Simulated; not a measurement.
Theory: DFT PBE, scalar-relativistic, plane waves, PAW. All cells share a 420 eV cutoff and Γ-centred k meshes spaced about 0.3 Å⁻¹ or finer (0.25 for metals, 2π included). No spin polarisation.

Temperature and zero-point effects are left out.

Two relaxed structures of Sc₂Al₃As₃:

A.

```yaml
crystal:
  lattice:
    - [3.95855, 0.00000, 0.00000]
    - [0.00000, 3.95855, 0.00000]
    - [0.00000, 0.00000, 9.78854]
  atoms:
    - { symbol: Sc, position: [0.50000, 0.50000, 0.71939] }
    - { symbol: Sc, position: [0.50000, 0.50000, 0.28062] }
    - { symbol: Al, position: [0.00000, 0.00000, 0.00000] }
    - { symbol: Al, position: [0.00000, 0.50000, 0.50000] }
    - { symbol: Al, position: [0.50000, 0.00000, 0.50000] }
    - { symbol: As, position: [0.00000, 0.00000, 0.72329] }
    - { symbol: As, position: [0.00000, 0.00000, 0.27671] }
    - { symbol: As, position: [0.50000, 0.50000, 0.00000] }
```

B.

```yaml
crystal:
  lattice:
    - [3.69746, 0.00000, 0.00000]
    - [0.00000, 3.88030, 0.00000]
    - [0.00000, 0.00000, 10.37381]
  atoms:
    - { symbol: Sc, position: [0.00000, 0.00000, 0.28163] }
    - { symbol: Sc, position: [0.00000, 0.00000, 0.71837] }
    - { symbol: Al, position: [0.50000, 0.00000, 0.00000] }
    - { symbol: Al, position: [0.00000, 0.50000, 0.50000] }
    - { symbol: Al, position: [0.00000, 0.50000, 0.00000] }
    - { symbol: As, position: [0.50000, 0.50000, 0.20048] }
    - { symbol: As, position: [0.50000, 0.50000, 0.79952] }
    - { symbol: As, position: [0.50000, 0.00000, 0.50000] }
```

**Question.** Which would you expect to be lower, and how large is the difference?

**Answer.** A is lower, by 12 meV/atom. A has space group P4/mmm (No. 123), 19.2 Å³/atom and no gap on its mesh; B has space group Pmmm (No. 47), 18.6 Å³/atom and no gap. Counting As atoms around Al and Sc (those within 1.25 times the shortest such distance or 1.15 times the sum of covalent radii, 1.27 where that leaves under three; the shortest distance is added where it exceeds 1.18 times the sum of covalent radii; a slash parts the counts of unlike sites), A has Sc 5, Al 4 from 2.9 Å/6 and B has Sc 6, Al 4/4 from 2.8 Å. The lower one is the more open, so pressure narrows the difference. Both come from trial cells of a structure search, whose lowest cell (P-3m1, 20.2 Å³/atom) lies 130 meV/atom below the lower of the two.

The k mesh leaves some 4 meV/atom of noise in the energy of each metallic cell. Trial moments fell under 0.15 μB along the way in P4/mmm and Pmmm; another start might hold them. Cells relaxed within their symmetry can be saddle points. Some candidate types were left out of the draw beforehand, so a known form may be missing.

Wall times with 8 atoms in the input, where recorded: PBE single point (2 runs), 25 to 46 s each; PBE cell relaxation (3 runs), 2 to 4.4 min each. They ran on one thread of Arm Neoverse V1. Launch command: `dft run input.yaml --threads 1 --pin off --max-ram 2560MiB --backend cpu --events-out ev --progress --plain --runs-dir out`. This isn't a like-for-like benchmark. The hosts were shared with other jobs. The program was a development build.
